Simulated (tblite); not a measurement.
# How the settings of tblite move a run on ZnCdS₂

Simulated with tblite 0.8.0. This is a test of settings. The cell was built from a prototype and was relaxed with r2SCAN in plane waves (unnamed code). It may be hypothetical. All runs are without spin polarisation.

Space group R3m (No. 160), trigonal; a = 3.967 Å, c = 19.698 Å in the conventional setting, 22.37 Å³ an atom. Around Zn lie 4 S at 2.32–2.40 Å; around Cd lie 4 S at 2.50–2.53 Å; around S lie 3 Zn at 2.40 Å and 1 Cd at 2.53 Å; around S lie 1 Zn at 2.32 Å and 3 Cd at 2.50 Å.

The base run uses GFN2-xTB on a cluster of 108 atoms.

```python
import json
from ase import Atoms
from ase.build import make_supercell
from ase.units import Bohr, GPa, Hartree
from tblite.interface import Calculator

atoms = Atoms(['Zn', 'Cd', 'S', 'S'],
              cell=[[1.98357852, 1.14521959, 6.56591829], [-1.98357852, 1.14521959, 6.56591829], [0.0, -2.29043918, 6.56591829]],
              scaled_positions=[[1.000212867, 0.000212867, 0.000212867], [0.49799525, 0.49799525, 0.49799525], [0.36943702, 0.36943702, 0.36943702], [0.882354863, 0.882354863, 0.882354863]],
              pbc=True)
cluster = make_supercell(atoms, [[0, 3, -3], [3, -3, 0], [-1, -1, -1]])
calc = Calculator('GFN2-xTB', cluster.numbers, cluster.positions / Bohr, lattice=cluster.cell[:] / Bohr, periodic=cluster.pbc)
calc.set('temperature', 0.02 / Hartree)
calc.set('max-iter', 150)
res = calc.singlepoint()
levels = res.get('orbital-energies') * Hartree
nv = round(res.get('orbital-occupations').sum() / 2)
cells = len(cluster) // len(atoms)
out = {'energy_per_cell': res.get('energy') * Hartree / cells, 'homo': levels[nv - 1], 'lumo': levels[nv],
       'stress': (-res.get('virial') * Hartree / cluster.get_volume() / GPa).tolist(), 'charges': res.get('charges')[:len(atoms)].tolist(), 'electrons': 2 * nv / cells}
json.dump(out, open('results.json', 'w'))
for key, value in out.items():
    print(key, value)
```

Command: `python run.py`. It took 9.4 s on 1 thread of Arm Neoverse V2, with other jobs on the host, peak memory 0.16 GiB.

It converged with a gap of 0.41 eV and a pressure of 2.88 GPa (positive in compression). xTB was fitted to molecules, so gaps, charges and pressures of solids can be far off.

Each further run moved one setting: mixer-damping (damping of the charge mixer); temperature (electronic temperature in eV); max-iter (limit on cycles); cluster (size of the cluster in conventional cells). Changes are from the base run, which isn't itself converged in every setting; energies of another Hamiltonian, functional, basis or charge aren't compared, and those at a high electronic temperature are mostly its entropy term.

| setting | how it ended | gap change (eV) | energy change (meV/atom) | pressure change (GPa) | time (s) |
| --- | --- | --- | --- | --- | --- |
| mixer-damping = 0.7 | converged | 0.00 | 0.0 | 0.00 | 11 |
| temperature = 0.1 | converged | 0.05 | -1.1 | 0.22 | 9.6 |
| temperature = 0.3 | converged | 0.14 | -14.7 | 0.77 | 9.3 |
| max-iter = 5 (poor on purpose) | not converged | – | – | – | 7.4 |
| cluster = 1x1x1 (poor on purpose) | not converged | – | – | – | 1.5 |

mixer-damping = 0.7 changes nothing that matters here. With max-iter = 5 the cycle ended unconverged. With cluster = 1x1x1 the cycle ended unconverged.

The end of the log, shortened, for max-iter = 5:

```
------------------------------------------------------------
  cycle        total energy    energy error   density error
------------------------------------------------------------
      1     -185.6510178514  -1.8611794E+02   5.8975740E-01
      2     -203.8427725534  -1.8191755E+01   5.4478955E-01
      3     -211.4519731930  -7.6092006E+00   2.0025322E-01
      4     -211.8132673219  -3.6129413E-01   1.1593176E-01
      5     -211.9566949563  -1.4342763E-01   2.7626230E-02
------------------------------------------------------------
 total:                                   6.875 sec
tblite.exceptions.TBLiteRuntimeError: SCF not converged in 5 cycles
```

The runs are scalar-relativistic, without spin-orbit coupling.
